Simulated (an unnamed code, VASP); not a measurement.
This is a calculation of MoSe2 for VASP 6.6.1.

POSCAR

```
MoSe2
1.0
    0.0000000000      3.1517408900      3.1517408900
    3.1517408900      0.0000000000      3.1517408900
    3.1517408900      3.1517408900      0.0000000000
Mo Se
1 2
Direct
    0.0000000000      0.0000000000      0.0000000000
    0.2500000000      0.2500000000      0.2500000000
    0.7500000000      0.7500000000      0.7500000000
```

Contents of INCAR.step1:

```
PREC     = Accurate       # precision mode
ENCUT    = 520            # plane-wave cutoff, eV
EDIFF    = 1E-5           # SCF threshold, eV
ISMEAR   = -1             # smearing method
SIGMA    = 0.05           # smearing width, eV
LREAL    = F              # projectors in reciprocal space
LASPH    = T              # aspherical terms in the spheres
NELM     = 60             # most SCF steps
ALGO     = Normal         # electronic algorithm
ISIF     = 2              # what is computed and relaxed
LWAVE    = T              # write WAVECAR
LCHARG   = F              # write CHGCAR
NBANDS   = 20             # bands
GGA      = PE             # functional
```

Contents of INCAR.step2:

```
PREC     = Accurate       # precision mode
ENCUT    = 520            # plane-wave cutoff, eV
EDIFF    = 1E-6           # SCF threshold, eV
ISMEAR   = -1             # smearing method
SIGMA    = 0.05           # smearing width, eV
LREAL    = F              # projectors in reciprocal space
LASPH    = T              # aspherical terms in the spheres
NELM     = 60             # most SCF steps
ALGO     = Normal         # electronic algorithm
ISIF     = 2              # what is computed and relaxed
LWAVE    = F              # write WAVECAR
LCHARG   = F              # write CHGCAR
GGA      = PE             # functional
LHFCALC  = T              # exact exchange
HFSCREEN = 0.2            # screening, 1/A
AEXX     = 0.25           # exact-exchange fraction
PRECFOCK = Fast         
NBANDS   = 20             # bands
ISTART   = 1
```

The input KPOINTS:

```
regular mesh
0
Gamma
  4 4 4
```

Potentials or basis: VASP PAW PBE potentials, release 64 (Mo_sv, Se).

Run with:

```console
$ cat potpaw_PBE.64/Mo_sv/POTCAR potpaw_PBE.64/Se/POTCAR > POTCAR
$ cp INCAR.step1 INCAR
$ mpirun -np 1 vasp_std > vasp.out
$ cp INCAR.step2 INCAR
$ mpirun -np 1 vasp_std > vasp.out
```

**Question.** Translate it to the unnamed code. Potentials there: unnamed-code PAW.

**Answer.** As run (the cutoff follows the program's own potentials):

Contents of input.yaml:

```yaml
crystal:
  lattice:
    - [0.0, 3.15174089, 3.15174089]
    - [3.15174089, 0.0, 3.15174089]
    - [3.15174089, 3.15174089, 0.0]
  atoms:
    - { symbol: Mo, position: [0.0, 0.0, 0.0] }
    - { symbol: Se, position: [0.25, 0.25, 0.25] }
    - { symbol: Se, position: [0.75, 0.75, 0.75] }
hamiltonian:
  xc: { exchange: pbe, correlation: pbe, exx: { coeff: 0.25, omega: 0.2 } }
  pseudopotentials: { kind: paw }
kpoints:
  mp_grid: { grid: [4, 4, 4] }
scf:
  occupations: { method: fermi_dirac, width: 0.05 }
output:
  forces: true
  stress: true
  eigenvalues: true
```

Potentials or basis: unnamed-code PAW.

Run with:

```sh
$ dft run input.yaml --threads 1 --pin off --max-ram 3584MiB --backend cpu --events-out ev --progress --plain --runs-dir out
```

Both were run:

|  | VASP | unnamed code | unnamed code less VASP |
| --- | --- | --- | --- |
| gap on the k mesh at the Fermi level (eV) | none | none | - |
| pressure (GPa) | -9.5 | -9.4 | +0.10 |

A gap of «none» marks a metal or a gap that the smearing closes. The functional is the same, so the differences come from potentials, cutoffs and numerics. The two sets of potentials don't hold the same shells in valence.

Caveats: the k mesh is coarse (spacing up to 0.43 Å⁻¹), so the values aren't converged, least of all with exact exchange; the PAW data sets were made with another functional, which shifts forces and pressure a little (VASP); the PAW data sets come from PBE, with cores solved anew for the run's functional, which leaves a small shift of forces and pressure (unnamed code); the thresholds are loose for stress (unnamed code).

Run times:

|  | VASP | unnamed code |
| --- | --- | --- |
| wall time | not given | 28 s |
| run on | 1 core | 1 thread |
| processor | Intel Xeon Platinum 8488C (Sapphire Rapids) | Intel Xeon at 2.3 GHz |
| launch command | `mpirun -np 1 vasp_std > vasp.out` | `dft run input.yaml --threads 1 --pin off --max-ram 3584MiB --backend cpu --events-out ev --progress --plain --runs-dir out` |

Each time is that of a single run on a host shared with other jobs, which can slow it. A time includes anything else that the run computed. The unnamed code was a development build.
